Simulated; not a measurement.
Level of theory: DFT PBE, scalar-relativistic, plane waves, PAW, and for the lanthanide a 4f-in-core norm-conserving potential. All cells share a 690 eV cutoff and Γ-centred k meshes spaced at most about 0.3 Å⁻¹ (about 0.25 or finer for metals, 2π included). No spin polarisation in the final relaxations.

Temperature and zero-point effects are left out.

Compare these two cells of TmO₄, each relaxed at this level.

A.

```
Tm O
1.0
    -2.56990    2.56990    2.56990
     2.56990   -2.56990    2.56990
     2.56990    2.56990   -2.56990
Tm O
1 4
Direct
  0.00000 0.00000 0.00000
  0.00000 0.00000 0.50000
  0.00000 0.50000 0.00000
  0.50000 0.00000 0.00000
  0.50000 0.50000 0.50000
```

B.

```
Tm O
1.0
     0.00000    3.01560    3.01560
     3.01560    0.00000    3.01560
     3.01560    3.01560    0.00000
Tm O
1 4
Direct
  0.50000 0.50000 0.50000
  0.62586 0.12471 0.12471
  0.12471 0.62586 0.12471
  0.12471 0.12471 0.62586
  0.12471 0.12471 0.12471
```

Problem. Which is lower in energy, and by how much?

Solution. B is lower, by 30 meV/atom. A has space group Im-3m (No. 229), 13.6 Å³/atom and no gap on its mesh; B has space group F-43m (No. 216), 11.0 Å³/atom and no gap. Counting O atoms around Tm (those within 1.25 times the shortest such distance or 1.15 times the sum of covalent radii, 1.27 where that leaves under three), A has Tm 8 and B has Tm 12. The denser one is the lower, and pressure would at first widen the difference. Both come from invented guesses. A third cell relaxed alike, in I4/mmm, lies 255 meV/atom below the lower of the two.

In Im-3m, F-43m an odd number of valence electrons (the lanthanide is held trivalent, its 4f shell in the core) allows no gap without spin; another valence of the lanthanide, a larger cell or a magnetic state could open one. A magnetic state wasn't ruled out in cells without spin, among them Im-3m. Cells relaxed within their symmetry can be saddle points.

The lanthanide is trivalent by construction, without f bands, f moments or other valences.

Cost: 3 of the runs behind this (PBE cell relaxation; inputs of 5 atoms) needed 31 s to 2 min of wall time each, on one thread of Intel Xeon at 2.7 GHz. Launch command: `dft run input.yaml --threads 1 --pin off --max-ram 2560MiB --backend cpu --events-out ev --progress --plain --runs-dir out`. The hosts were shared, so the times are rough. The program was a development build.
